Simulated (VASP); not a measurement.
The system is GaF.

```
Ga F
1.0
     0.00000    2.57696    2.57696
     2.57696    0.00000    2.57696
     2.57696    2.57696    0.00000
Ga F
1 1
Direct
  0.25000 0.25000 0.25000
  0.00000 0.00000 0.00000
```

The cell was built by a generator and needn't be a form met in nature.

| Item | Value |
| --- | --- |
| Program | VASP 6.6.1 |
| Task | relaxation of cell and atoms |
| Functional | vdW-DF-cx |
| Potentials or basis | VASP PAW PBE potentials, release 64 (Ga_d, F) |
| Cutoff | 600 eV |
| k mesh | 9 × 9 × 9 |
| Occupations | fermi-dirac, width 0.05 eV |
| Spin | no spin polarisation |

At the start: pressure 11.8 GPa; volume 17.11 Å³/atom.

Question: Where does the relaxation end?

Answer: Over 13 steps the energy falls by 142.0 meV/atom and the volume is 21.76 Å³/atom (+27.1 %); space group F-43m (No. 216, to 0.05 Å).

The path:
```
step  energy change (eV)  largest force (eV/Å)  pressure (GPa)  volume (Å³)
   1              0.0000                0.0000           11.81        34.23
   2             -0.2652                0.0000            2.26        40.86
   3             -0.2805                0.0000           -0.89        44.96
   4             -0.2841                0.0000           -0.10        43.69
   5             -0.2840                0.0000            0.16        43.49
   6             -0.2840                0.0000            0.13        43.49
   7             -0.2841                0.0000            0.07        43.50
   8             -0.2841                0.0000            0.10        43.50
   9             -0.2841                0.0000            0.11        43.50
  10             -0.2841                0.0000            0.12        43.50
  11             -0.2841                0.0000            0.12        43.50
  12             -0.2841                0.0000            0.08        43.51
  13             -0.2841                0.0000            0.07        43.52
```

Final structure:
```cif
data_structure
_symmetry_space_group_name_H-M 'P 1'
_symmetry_Int_Tables_number 1
_cell_length_a 3.9481
_cell_length_b 3.9481
_cell_length_c 3.9481
_cell_angle_alpha 60.000
_cell_angle_beta 60.000
_cell_angle_gamma 60.000
_cell_volume 43.52
loop_
_atom_site_label
_atom_site_type_symbol
_atom_site_fract_x
_atom_site_fract_y
_atom_site_fract_z
_atom_site_occupancy
Ga1 Ga 0.25000 0.25000 0.25000 1
F1 F 0.00000 0.00000 0.00000 1
```

Caveat: the volume moved by over 15 % at a fixed basis, so the end points are rough; the PAW data sets were made with another functional, which shifts forces and pressure a little.

Run time: the vdW-DF-cx cell relaxation behind this (2 atoms in its input) took 7.9 min on one MPI rank of Intel Xeon Platinum 8259CL (Skylake/Cascade Lake). Launch command: `mpirun -np 1 vasp_std > vasp.out`. The host was shared with other jobs.
